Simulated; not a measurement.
# SrGeO3: the cell at several levels of theory

One table from this session's results is given with a row withheld; the runs are named, their logs left out.

Code: an electronic-structure code. PAW datasets, plane waves, zero pressure. The calculation is spin-unpolarised, and the structure need not be a phase that has been made.

### Starting point

This is the cell as the run starts from it, not yet at rest; its lengths are not the crystal's.

The symmetry is Pm-3m (No. 221, cubic); a = 3.594 Å in the conventional setting, 9.28 Å³ an atom. Around Sr lie 12 O at 2.54 Å; around Ge lie 6 O at 1.80 Å; around O lie 2 Ge at 1.80 Å and 4 Sr at 2.54 Å.

Coordinates:

```xyz
5
Lattice="3.5938 0.0000 0.0000 0.0000 3.5938 0.0000 0.0000 0.0000 3.5938" Properties=species:S:1:pos:R:3 pbc="T T T"
Sr    0.0000    0.0000    0.0000
Ge    1.7969    1.7969    1.7969
O     1.7969    1.7969    0.0000
O     1.7969    0.0000    1.7969
O     0.0000    1.7969    1.7969
```

The first run:

input.yaml

```yaml
crystal:
  lattice:
    - [3.59383254, 0.0, 0.0]
    - [0.0, 3.59383254, 0.0]
    - [0.0, 0.0, 3.59383254]
  atoms:
    - { symbol: Sr, position: [0.0, 0.0, 0.0] }
    - { symbol: Ge, position: [0.5, 0.5, 0.5] }
    - { symbol: O, position: [0.5, 0.5, 0.0] }
    - { symbol: O, position: [0.5, 0.0, 0.5] }
    - { symbol: O, position: [0.0, 0.5, 0.5] }
kpoints:
  mp_grid: { grid: [6, 6, 6] }
hamiltonian:
  xc: pbe
scf:
  occupations: { method: fermi_dirac, width: 0.02 }
relax:
  f_tol: 0.005
  cell: {}
```

Command:

```bash
> dft run input.yaml --threads 4 --pin off --max-ram 7372MiB --backend cpu --events-out ev --progress --plain --runs-dir out
```

Steps of the session up to this table: PBE: cell and atoms; Relaxation with r2SCAN; Relaxing with PBEsol; Relaxing with LDA.

One of the session's tables, all rows but one given; the rest of the session is left out.

It belongs to the step «The cells side by side». 

```
 level  a (Å)  volume (Å³/atom)
   PBE  3.856            11.464
r2SCAN      ?                 ?
PBEsol  3.803            11.003
   LDA  3.763            10.660
```

Q: Estimate the row for r2SCAN from the others.

As computed: a (Å): 3.803; volume (Å³/atom): 10.999.

From the start to the first minimum the volume moved by +23.5 %. LDA gives the smallest cell and PBE the largest; they differ by 7.5 % in volume, a mean of 2.5 % in length.

Wall times with 5 atoms in the input: LDA relaxation, 2 s; PBEsol relaxation, 2.6 s; PBE relaxation, 2.8 s; r2SCAN relaxation, 3.4 s. They ran on 4 threads of Intel Xeon 6975P-C (Granite Rapids). The times give a sense of scale, and aren't a controlled comparison. The hosts were shared, so the times are rough. The program was a development build.
